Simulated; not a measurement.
The calculation used an electronic-structure code, DFT PBE, scalar-relativistic, plane waves, PAW. Several structures of MoBr5 were relaxed, and the powder pattern of one of them was computed from 10° to 70° in 2θ (λ = 1.5406 Å; lines under 1 % are left out).

Cu Kα1 powder pattern (kinematic, no thermal factors).
| 2θ (°) | relative intensity |
| --- | --- |
| 11.60 | 100 |
| 18.75 | 33 |
| 23.31 | 16 |
| 25.03 | 3 |
| 30.09 | 27 |
| 34.06 | 13 |
| 34.47 | 10 |
| 35.29 | 23 |
| 36.10 | 13 |
| 37.26 | 11 |
| 38.41 | 2 |
| 41.69 | 7 |
| 42.72 | 6 |
| 45.42 | 10 |
| 47.67 | 3 |
| 49.85 | 17 |
| 50.76 | 8 |
| 51.37 | 9 |
| 52.86 | 2 |
| 54.59 | 3 |
| 55.73 | 5 |
| 58.52 | 4 |
| 59.88 | 3 |
| 60.14 | 7 |
| 60.68 | 4 |
| 61.23 | 2 |
| 62.55 | 8 |
| 62.81 | 2 |
| 68.97 | 3 |

Question: Which structure gives it?
A.

```
Mo Br
1.0
    -4.45621    4.45621    2.61790
     4.45621   -4.45621    2.61790
     4.45621    4.45621   -2.61790
Mo Br
1 5
Direct
  0.00000 0.00000 0.00000
  0.08131 0.73555 0.81686
  0.26445 0.08131 0.34576
  0.91869 0.26445 0.18314
  0.73555 0.91869 0.65424
  0.50000 0.50000 0.00000
```

B.

```
Mo Br
1.0
     3.46916   -9.58800    0.00000
     3.46916    9.58800    0.00000
    -0.10117    0.00000    6.34468
Mo Br
2 10
Direct
  0.10821 0.89179 0.50000
  0.89179 0.10821 0.50000
  0.03256 0.65584 0.25777
  0.34416 0.96744 0.74223
  0.38653 0.18996 0.28182
  0.81005 0.61347 0.71818
  0.14047 0.14047 0.71864
  0.96744 0.34416 0.74223
  0.65584 0.03256 0.25777
  0.61347 0.81005 0.71818
  0.18996 0.38653 0.28182
  0.85952 0.85952 0.28136
```

C.

```
Mo Br
1.0
     8.30493    0.00000    0.00000
    -4.15247    7.19228    0.00000
     0.00000    0.00000    8.97728
Mo Br
2 10
Direct
  0.33333 0.66667 0.25000
  0.66667 0.33333 0.75000
  0.66661 0.83331 0.25000
  0.16669 0.33339 0.25000
  0.16669 0.83331 0.25000
  0.33333 0.66667 0.97424
  0.33333 0.66667 0.52576
  0.83331 0.66661 0.75000
  0.33339 0.16669 0.75000
  0.83331 0.16669 0.75000
  0.66667 0.33333 0.47424
  0.66667 0.33333 0.02576
```

D.

```
Mo Br
1.0
    -5.39143    5.39143    2.63008
     5.39143   -5.39143    2.63008
     5.39143    5.39143   -2.63008
Mo Br
1 5
Cartesian
  0.0000 0.0000 0.0000
  3.6498 3.6498 2.6301
  1.7417 1.7417 0.0000
  -3.6498 3.6498 2.6301
  3.6498 -3.6498 2.6301
  0.0000 0.0000 2.6301
```

Answer: D. Its strongest line, at 2θ = 11.60°, has d = λ/(2 sin θ) = 7.624 Å and is the (1 1 0) reflection of the conventional I4/mmm cell with a = 10.783 Å, c = 5.260 Å. The others have their strongest lines at 28.1° (A); 30.2° (B); 15.8° (C).

The cells needn't be stable.
